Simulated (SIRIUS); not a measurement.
# SnGe (Fm-3m) in SIRIUS: equation of state

How stiff is SnGe in PBE, and what volume does it want? The cell is scaled to several volumes.

Everything below comes from runs of SIRIUS 7.10.0. Logs are shortened: lines on timing, memory, paths and dates and some standing lists are left out, and cuts for length are marked. The log counts tension as positive stress, the text compression.

**1. The crystal as given**

The structure is cubic, space group Fm-3m (No. 225). The conventional cell has a = 5.802 Å, b = 5.802 Å, c = 5.802 Å, α = 90.00°, β = 90.00°, γ = 90.00°. Around Sn (site symmetry m-3m) lie 6 Ge at 2.90 Å. Around Ge (site symmetry m-3m) lie 6 Sn at 2.90 Å.

The cell was built by a generator and needn't be a form met in nature.

**2. Single point, PBE, 22.95 Å³/atom (volume scaled by 0.94)**

The input, sirius.json:

```json
{
  "control": {
    "processing_unit": "cpu",
    "verbosity": 2,
    "num_bands_to_print": 22,
    "print_forces": true,
    "print_stress": true
  },
  "parameters": {
    "electronic_structure_method": "pseudopotential",
    "xc_functionals": ["XC_GGA_X_PBE", "XC_GGA_C_PBE"],
    "gk_cutoff": 8.9,
    "pw_cutoff": 17.8,
    "ngridk": [8, 8, 8],
    "shiftk": [0, 0, 0],
    "smearing": "fermi_dirac",
    "smearing_width": 0.0018374661,
    "num_bands": 22,
    "num_mag_dims": 0,
    "num_dft_iter": 100,
    "energy_tol": 1e-08,
    "density_tol": 1e-06
  },
  "iterative_solver": {
    "type": "davidson",
    "min_tolerance": 1e-09,
    "tolerance_scale": [0.1, 0.25]
  },
  "mixer": {
    "type": "anderson",
    "beta": 0.7,
    "max_history": 8
  },
  "settings": {
    "tol_ne": 1e-10,
    "pseudo_grid_cutoff": 6.5
  },
  "unit_cell": {
    "lattice_vectors": [
      [0.0, 5.370369701202, 5.370369701202],
      [5.370369701202, 0.0, 5.370369701202],
      [5.370369701202, 5.370369701202, 0.0]
    ],
    "atom_coordinate_units": "lattice",
    "atom_types": ["Sn", "Ge"],
    "atom_files": {
      "Ge": "Ge.json",
      "Sn": "Sn.json"
    },
    "atoms": {
      "Sn": [
        [0.5, 0.5, 0.5]
      ],
      "Ge": [
        [0.0, 0.0, 0.0]
      ]
    }
  }
}
```

Potentials or basis: PseudoDojo 0.4.1 PBE standard (scalar relativistic).

Started as:

```sh
upf_to_json Ge.upf
upf_to_json Sn.upf
OMP_NUM_THREADS=1 sirius.scf --input=sirius.json --output=out.json --task=0
```

Standard output:

```text
[info] SIRIUS version : 7.10.0
[info] number of MPI ranks           : 1
[info] MPI grid                      : 1 1
[info] maximum number of OMP threads : 1
[fft] FFT context for density and potential
[fft] =====================================
[fft]   comm size                             : 1
[fft]   plane wave cutoff                     : 17.8
[fft]   grid size                             : 48 48 48   total : 110592
[fft]   grid limits                           : -23 24   -23 24   -23 24
[fft]   number of G-vectors within the cutoff : 14802
[fft]   local number of G-vectors             : 14802
[fft]   number of G-shells                    : 805
[fft] FFT context for coarse grid
[fft] =====================================
[fft]   comm size                             : 1
[fft]   plane wave cutoff                     : 17.8
[fft]   grid size                             : 48 48 48   total : 110592
[fft]   grid limits                           : -23 24   -23 24   -23 24
[fft]   number of G-vectors within the cutoff : 14802
[fft]   local number of G-vectors             : 14802
[fft]   number of G-shells                    : 805
[unit cell] lattice vectors
[unit cell]   a1 :       0.0000000000      5.3703697012      5.3703697012
[unit cell]   a2 :       5.3703697012      0.0000000000      5.3703697012
[unit cell]   a3 :       5.3703697012      5.3703697012      0.0000000000
[unit cell] reciprocal lattice vectors
[unit cell]   b1 :      -0.5849862911      0.5849862911      0.5849862911
[unit cell]   b2 :       0.5849862911     -0.5849862911      0.5849862911
[unit cell]   b3 :       0.5849862911      0.5849862911     -0.5849862911
[unit cell] unit cell volume :       309.77227662 [a.u.^3]
[unit cell] 1/sqrt(omega)    :         0.05681706
[unit cell] MT volume        :         0.00000000 ( 0.00%)
[unit cell] IT volume        :       309.77227662 (100.00%)
[unit cell] number of atom types : 2
[unit cell] type id : 0 symbol : Sn mt_radius :  16.270000 num_atoms : 1
[unit cell] type id : 1 symbol : Ge mt_radius :  15.590000 num_atoms : 1
[unit cell] total number of atoms : 2
[unit cell] number of symmetry classes : 2
[unit cell] number of PAW atoms : 0
[unit cell] atom id  type id  class id             position                      vector_field
[unit cell] ------------------------------------------------------------------------------------------
[unit cell]      0        0        0      0.50000   0.50000   0.50000      0.00000   0.00000   0.00000
[unit cell]      1        1        1      0.00000   0.00000   0.00000      0.00000   0.00000   0.00000
[unit cell] atom id         position (Cartesian, a.u.)
[unit cell] ---------------------------------------------
[unit cell]      0       5.370370    5.370370    5.370370
[unit cell]      1       0.000000    0.000000    0.000000
[unit cell] class id : 0 atom id : 0
[unit cell] class id : 1 atom id : 1
[unit cell] minimum bond length:     5.370370
[unit cell] total number of pseudo wave-functions: 18
[sym] space group number   : 225
[... 309 lines left out ...]
[find] Total energy                   :    -168.11613067 (Ha),    -336.23226133 (Ry)
[find] Free energy (E-TS)             :    -168.11629286 (Ha),    -336.23258572 (Ry)
[find] band gap (eV)                  :       0.00000000
[find] Efermi                         :       0.41396030
[find] iteration : 9, RMS : 1.016763474591e-07, energy difference : -5.028937266616e-10
[find] Hartree energy of density residual : 1.182866793164e-12
[find] bands are converged : true
[find] iterative solver converged : true
[find] converged after 10 SCF iterations!
[find] Charges and magnetic moments
[find] --------------------------------------------------------------------------------
[find] total charge          : 28.000000
[find] Energy
[find] --------------------------------------------------------------------------------
[find] valence_eval_sum               :      -6.59489107
[find] <rho|V^{XC}>                   :     -27.15397991
[find] <rho|E^{XC}>                   :     -43.88168854
[find] <mag|B^{XC}>                   :       0.00000000
[find] <rho|V^{H}>                    :      82.48391025
[find] one-electron contribution      :     -61.92482141 (Ha),    -123.84964282 (Ry)
[find] hartree contribution           :      41.24195513
[find] xc contribution                :     -43.88168854
[find] ewald contribution             :    -103.55158712
[find] PAW contribution               :       0.00000000
[find] smearing (-TS)                 :      -0.00016219
[find] SCF correction                 :       0.00001128
[find] Total energy                   :    -168.11613067 (Ha),    -336.23226133 (Ry)
[find] Free energy (E-TS)             :    -168.11629286 (Ha),    -336.23258572 (Ry)
[find] band gap (eV)                  :       0.00000000
[find] Efermi                         :       0.41396030
[ground_state] === stress tensor components [kbar] ===
[ground_state] === stress_kin ===
[ground_state] -72202.297687   -0.000000    0.000000
[ground_state]    -0.000000-72202.297687    0.000000
[ground_state]     0.000000    0.000000-72202.297687
[ground_state] === stress_har ===
[ground_state] -13056.688672   -0.000000    0.000000
[ground_state]    -0.000000-13056.688672    0.000000
[ground_state]     0.000000    0.000000-13056.688672
[ground_state] === stress_ewald ===
[ground_state] 32783.141110    0.000000   -0.000000
[ground_state]     0.00000032783.141110   -0.000000
[ground_state]    -0.000000   -0.00000032783.141110
[ground_state] === stress_vloc ===
[ground_state] -6717.556205   -0.000000   -0.000000
[ground_state]    -0.000000-6717.556205    0.000000
[ground_state]    -0.000000    0.000000-6717.556205
[ground_state] === stress_xc ===
[ground_state] -15401.177271   -0.000000    0.000000
[ground_state]    -0.000000-15401.177271    0.000000
[ground_state]     0.000000    0.000000-15401.177271
[ground_state] === stress_core ===
[ground_state] 24549.497808    0.000000    0.000000
[ground_state]     0.00000024549.497808   -0.000000
[ground_state]     0.000000   -0.00000024549.497808
[ground_state] === stress_nonloc ===
[ground_state] 50003.079805    0.000000    0.000000
[ground_state]     0.00000050003.079805   -0.000000
[ground_state]     0.000000   -0.00000050003.079805
[ground_state] === stress_us_nl ===
[ground_state] 50003.079805    0.000000    0.000000
[ground_state]     0.00000050003.079805   -0.000000
[ground_state]     0.000000   -0.00000050003.079805
[ground_state] === stress_total ===
[ground_state]   -42.001112   -0.000000    0.000000
[ground_state]    -0.000000  -42.001112    0.000000
[ground_state]     0.000000    0.000000  -42.001112
[ground_state] ==== total Forces in Ha/bohr =====
[ground_state] atom:    0, force:       0.0000000      0.0000000      0.0000000
[ground_state] atom:    1, force:       0.0000000      0.0000000      0.0000000
[ground_state] ==== ultrasoft contribution from Qij =====
[ground_state] atom:    0, force:       0.0000000      0.0000000      0.0000000
[ground_state] atom:    1, force:       0.0000000      0.0000000      0.0000000
[ground_state] ==== non-local contribution from Beta-projector =====
[ground_state] atom:    0, force:       0.0000000      0.0000000      0.0000000
[ground_state] atom:    1, force:       0.0000000      0.0000000      0.0000000
[ground_state] ==== contribution from local potential =====
[ground_state] atom:    0, force:       0.0000000      0.0000000      0.0000000
[ground_state] atom:    1, force:       0.0000000      0.0000000      0.0000000
[ground_state] ==== contribution from core density =====
[ground_state] atom:    0, force:       0.0000000      0.0000000      0.0000000
[ground_state] atom:    1, force:       0.0000000      0.0000000      0.0000000
[ground_state] ==== Ewald forces from ions =====
[ground_state] atom:    0, force:       0.0000000      0.0000000      0.0000000
[ground_state] atom:    1, force:       0.0000000      0.0000000      0.0000000
[~DFT_ground_state] local op. applied: 14833
[~DFT_ground_state] evp. work count: 2648.73
[~DFT_ground_state] number of iterative solver steps: 1073
```

Run time: 85 s. Hardware: 1 thread of Arm Neoverse N1, shared host; peak memory 0.35 GiB.

Results:

```yaml
Free_energy: -4574.6774 eV
Pressure: 4.2 GPa
Band_gap_on_the_k_mesh: none (metal or under the smearing width)
```

**3. Single point, PBE, 23.44 Å³/atom (volume scaled by 0.96)**

sirius.json, as its differences from that of step 2:

```diff
@@ -39,5 +39,5 @@
     "lattice_vectors": [
-      [0.0, 5.370369701202, 5.370369701202],
-      [5.370369701202, 0.0, 5.370369701202],
-      [5.370369701202, 5.370369701202, 0.0]
+      [0.0, 5.408190452148, 5.408190452148],
+      [5.408190452148, 0.0, 5.408190452148],
+      [5.408190452148, 5.408190452148, 0.0]
     ],
```

Potentials or basis: PseudoDojo 0.4.1 PBE standard (scalar relativistic).

Started as:

```sh
upf_to_json Ge.upf
upf_to_json Sn.upf
OMP_NUM_THREADS=1 sirius.scf --input=sirius.json --output=out.json --task=0
```

It took 85 s on 1 thread of Arm Neoverse N1, shared host; peak memory 0.37 GiB.

The run converged. Its results:

| Quantity | Value |
| --- | --- |
| Free energy | -4574.6982 eV |
| Pressure | 2.7 GPa |
| Band gap on the k mesh | none (metal or under the smearing width) |

**4. Single point, PBE, 23.93 Å³/atom (volume scaled by 0.98)**

sirius.json, as its differences from that of step 3:

```diff
@@ -39,5 +39,5 @@
     "lattice_vectors": [
-      [0.0, 5.408190452148, 5.408190452148],
-      [5.408190452148, 0.0, 5.408190452148],
-      [5.408190452148, 5.408190452148, 0.0]
+      [0.0, 5.44548949601, 5.44548949601],
+      [5.44548949601, 0.0, 5.44548949601],
+      [5.44548949601, 5.44548949601, 0.0]
     ],
```

Started as:

```sh
upf_to_json Ge.upf
upf_to_json Sn.upf
OMP_NUM_THREADS=1 sirius.scf --input=sirius.json --output=out.json --task=0
```

It took 87 s on 1 thread of Arm Neoverse N1, shared host; peak memory 0.38 GiB.

Results (log left out):

| Property | Result |
| --- | --- |
| Free energy | -4574.7102 eV |
| Pressure | 1.3 GPa |
| Band gap on the k mesh | none (metal or under the smearing width) |

**5. Single point, PBE, 24.91 Å³/atom (volume scaled by 1.02)**

sirius.json, as its differences from that of step 4:

```diff
@@ -39,5 +39,5 @@
     "lattice_vectors": [
-      [0.0, 5.44548949601, 5.44548949601],
-      [5.44548949601, 0.0, 5.44548949601],
-      [5.44548949601, 5.44548949601, 0.0]
+      [0.0, 5.518592037848, 5.518592037848],
+      [5.518592037848, 0.0, 5.518592037848],
+      [5.518592037848, 5.518592037848, 0.0]
     ],
```

Started as:

```sh
upf_to_json Ge.upf
upf_to_json Sn.upf
OMP_NUM_THREADS=1 sirius.scf --input=sirius.json --output=out.json --task=0
```

Run time: 89 s. Hardware: 1 thread of Arm Neoverse N1, shared host; peak memory 0.39 GiB.

It converged, with:

- Free energy: -4574.7113 eV
- Pressure: -1.0 GPa
- Band gap on the k mesh: none (metal or under the smearing width)

**6. Single point, PBE, 25.39 Å³/atom (volume scaled by 1.04)**

sirius.json, as its differences from that of step 5:

```diff
@@ -39,5 +39,5 @@
     "lattice_vectors": [
-      [0.0, 5.518592037848, 5.518592037848],
-      [5.518592037848, 0.0, 5.518592037848],
-      [5.518592037848, 5.518592037848, 0.0]
+      [0.0, 5.554428055177, 5.554428055177],
+      [5.554428055177, 0.0, 5.554428055177],
+      [5.554428055177, 5.554428055177, 0.0]
     ],
```

Potentials or basis: PseudoDojo 0.4.1 PBE standard (scalar relativistic).

Started as:

```sh
upf_to_json Ge.upf
upf_to_json Sn.upf
OMP_NUM_THREADS=1 sirius.scf --input=sirius.json --output=out.json --task=0
```

Run time: 90 s. Hardware: 1 thread of Arm Neoverse N1, shared host; peak memory 0.39 GiB.

It converged, with:

```yaml
Free_energy: -4574.7021 eV
Pressure: -2.0 GPa
Band_gap_on_the_k_mesh: none (metal or under the smearing width)
```

**7. Single point, PBE, 25.88 Å³/atom (volume scaled by 1.06)**

sirius.json, as its differences from that of step 6:

```diff
@@ -39,5 +39,5 @@
     "lattice_vectors": [
-      [0.0, 5.554428055177, 5.554428055177],
-      [5.554428055177, 0.0, 5.554428055177],
-      [5.554428055177, 5.554428055177, 0.0]
+      [0.0, 5.589807531682, 5.589807531682],
+      [5.589807531682, 0.0, 5.589807531682],
+      [5.589807531682, 5.589807531682, 0.0]
     ],
```

Started as:

```sh
upf_to_json Ge.upf
upf_to_json Sn.upf
OMP_NUM_THREADS=1 sirius.scf --input=sirius.json --output=out.json --task=0
```

It took 90 s on 1 thread of Arm Neoverse N1, shared host; peak memory 0.38 GiB.

Results (log left out):

* Free energy: -4574.6873 eV
* Pressure: -2.8 GPa
* Band gap on the k mesh: none (metal or under the smearing width)

**8. Equation of state, PBE**

Potentials or basis: PseudoDojo 0.4.1 PBE standard (scalar relativistic).

No new run: the results of the series are fitted here.

What came out:

```
Equilibrium volume                      : 24.44 Å³/atom
Bulk modulus                            : 57 GPa
Pressure derivative of the bulk modulus : 4.9
```

Energy against volume, from the lowest point:
```csv
volume (Å³/atom),energy (meV/atom)
22.952,18.44
23.440,8.01
23.928,2.03
24.417,0.00
24.905,1.49
25.393,6.10
25.882,13.48
```
